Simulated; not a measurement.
In ZnO (zinc blende type) the Zn atom of the primitive cell, with all its periodic images, is moved by 0.02 Å along x.

```
Zn O
1.0
     0.00000    2.31000    2.31000
     2.31000    0.00000    2.31000
     2.31000    2.31000    0.00000
Zn O
1 1
Direct
  0.99567 0.00433 0.00433
  0.25000 0.25000 0.25000
```

These are results of an electronic-structure code, PBE, plane waves, PAW datasets (earlier set, tuned by hand), not measurements.

Cutoff 930 eV; k-mesh 8×8×8 Γ-centred; Fermi–Dirac smearing of 0.1 eV; no spin polarisation.

Problem. What force results, and what does it mean for the zone-centre vibration?

Solution. The force on it along the displacement is -0.1202 eV/Å, a force constant of 6.01 eV/Å². With the reduced mass of 12.85 u the zone-centre transverse optical mode lies at 357 cm⁻¹ (10.69 THz) in this finite-step estimate. The longitudinal mode lies higher by the LO–TO splitting, which a displacement repeated in every cell doesn't give.

| atom | Fx (eV/Å) | Fy (eV/Å) | Fz (eV/Å) |
| --- | --- | --- | --- |
| Zn1 | -0.1202 | 0.0000 | 0.0000 |
| O2 | 0.1202 | 0.0000 | 0.0000 |

This cubic structure is a model: it isn't the usual form of the substance at ambient conditions, and such phases are metastable or hypothetical.
